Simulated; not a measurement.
FeBO3: field gradients at two levels of theory

Cell: an entry of the Crystallography Open Database (COD), ions relaxed with PBE at fixed cell.

```
Fe B O
1.0
     2.31300    1.33541    4.83100
    -2.31300    1.33541    4.83100
     0.00000   -2.67082    4.83100
Fe B O
2 2 6
Direct
  0.00000 0.00000 0.00000
  0.50000 0.50000 0.50000
  0.25000 0.25000 0.25000
  0.75000 0.75000 0.75000
  0.54798 0.95202 0.25000
  0.25000 0.54798 0.95202
  0.95202 0.25000 0.54798
  0.45202 0.04798 0.75000
  0.75000 0.45202 0.04798
  0.04798 0.75000 0.45202
```

Atoms are numbered from 1 in the order listed; like atoms form one site, named after its first atom.

First run. The numbers come from a DFT calculation (PBE, plane waves and PAW, scalar-relativistic, collinear spin, 420 eV cutoff, Γ-centred 12×12×12 k-points, Fermi–Dirac smearing 0.05 eV). Start moments as typed (μB): 5 -5 0 0 0 0 0 0 0 0 by atom. The program fits them to the shells of the files, so those used differ somewhat.

```json
{"site": "Fe", "atom": "1", "V_zz (10²¹ V/m²)": "-1.40", "η": "0.00", "m (μB)": "3.68"}
{"site": "B", "atom": "3", "V_zz (10²¹ V/m²)": "2.61", "η": "0.00", "m (μB)": "0.00"}
{"site": "O", "atom": "5", "V_zz (10²¹ V/m²)": "-6.70", "η": "0.26", "m (μB)": "0.00"}
```

Second run. The same atoms and settings, except that a Hubbard term is added (U = 4.0 eV on Fe d).

(1) Given the first result, estimate the second.

## Answers

(1) 

| site | atom | V_zz | η | change of V_zz | m (μB) |
| --- | --- | --- | --- | --- | --- |
| Fe | 1 | -2.18 | 0.00 | -0.78 | 3.95 |
| B | 3 | 2.66 | 0.00 | +0.05 | 0.00 |
| O | 5 | -7.29 | 0.26 | -0.59 | 0.00 |

The largest change of V_zz is on Fe, from -1.40 to -2.18. In per cent, |V_zz| changes by +55 on Fe, +2 on B, +9 on O (all sites that start above 0.5). The absolute magnetisation of the cell goes from 8.3 to 8.9 μB. Isomer shifts (Fe against α-Fe, from the density at the nucleus and a line fitted to measured compounds for each functional; the lines scatter by about 0.1 mm/s, so smaller changes between functionals mean little): Fe 0.60 → 0.42 mm/s.

With these PAW files V_zz is typically within 2 to 3 % of all-electron values, but misses above 10 % occur on Fe. The magnetic order is the one that the run reached from its start moments, not necessarily the measured one.
For the first run: At this cell the principal stresses reach 5 GPa in size with PBE, which can matter for small gradients.
For the second run: At this cell the PBE+U pressure is 8 GPa, so with PBE+U the cell would grow if it were relaxed.

Cost: of two timed runs behind this (inputs of 10 atoms), the shorter took 72 s of wall time and the longer 2 min, on 4 threads of Intel Xeon Platinum 8488C (Sapphire Rapids). Launch command: `dft run input.yaml --threads 4 --pin off --max-ram 8192MiB --backend cpu --events-out ev --progress --plain --runs-dir out`. The hosts were shared, so the times are rough. The program was a development build.
